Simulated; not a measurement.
All numbers below come from DFT PBE, scalar-relativistic, plane waves, PAW. Cutoff 420 eV, Γ-centred meshes of about 0.25 Å⁻¹ or finer for metals and 0.3 Å⁻¹ for insulators (2π included), Gaussian smearing. No spin polarisation.

These are static total energies at zero pressure.

Two relaxed structures of WS2F:

1.

```xyz
8
Lattice="4.8690 0.0000 0.0000 0.0000 4.8690 0.0000 0.0000 0.0000 7.8771" Properties=species:S:1:pos:R:3 pbc="T T T"
W     0.0000    2.4345    7.3299
W     2.4345    0.0000    0.5471
S     0.0000    2.4345    5.2075
S     2.4345    0.0000    2.6695
S     2.4345    2.4345    0.0000
S     0.0000    0.0000    0.0000
F     2.4345    0.0000    6.4336
F     0.0000    2.4345    1.4434
```

2.

```xyz
8
Lattice="1.5326 -7.4249 0.0000 1.5326 7.4249 0.0000 0.0000 0.0000 10.3839" Properties=species:S:1:pos:R:3 pbc="T T T"
W     1.5326    1.2307    7.7879
W     1.5326   -1.2307    2.5960
S     1.5326   -5.4538    6.1752
S     1.5326    5.4538    4.2087
S     1.5326   -5.4538    9.4006
S     1.5326    5.4538    0.9833
F     1.5326   -0.6151    7.7879
F     1.5326    0.6151    2.5960
```

Question: Which form is favoured at zero pressure, and by what margin per atom?

Answer: Cell 2 is lower, by 291 meV/atom. Cell 1 has space group P4/nmm (No. 129), 23.3 Å³/atom and no gap on its mesh; cell 2 has space group Cmcm (No. 63), 29.5 Å³/atom and no gap. Counting F or S atoms around W (for each partner element, those within 1.25 times its shortest distance or 1.15 times the sum of covalent radii, where it is the nearest in units of that sum or under 1.3; a plus sign parts groups by distance over the sum of covalent radii), cell 1 has W 1+5 and cell 2 has W 5. In cell 1, W has 1 F at 1.99 Å, 1 S at 2.12 Å and 4 S at 2.50 Å; S on a site of symmetry 4mm has 1 W at 2.12 Å; F has 1 W at 1.99 Å and 4 S at 2.83 Å; 1 more site not described. In cell 2, W is surrounded by 1 F at 1.85 Å and 4 S at 2.34 Å; S has 2 W at 2.34 Å; around F lies 1 W at 1.85 Å. Both come from trial cells of a structure search.

No dispersion correction is applied, so the spacing and binding between layers, chains or molecules are poorly described (P4/nmm, Cmcm), and this can change margins and order among such cells. These runs have no spin–orbit coupling, which can matter for W. A magnetic state wasn't ruled out in cells without spin, among them P4/nmm. With atoms moved at random, cell 2 came back. Cell 1 had no clear such test and can be a saddle point.

Of two of the runs behind this (PBE cell relaxation; inputs of 8 atoms), the shorter needed 99 s of wall time and the longer 4.9 min, on one thread of Arm Neoverse V1. Launch command: `dft run input.yaml --threads 1 --pin off --max-ram 2560MiB --backend cpu --events-out ev --progress --plain --runs-dir out`. The hosts were shared, so the times are rough. The program was a development build.
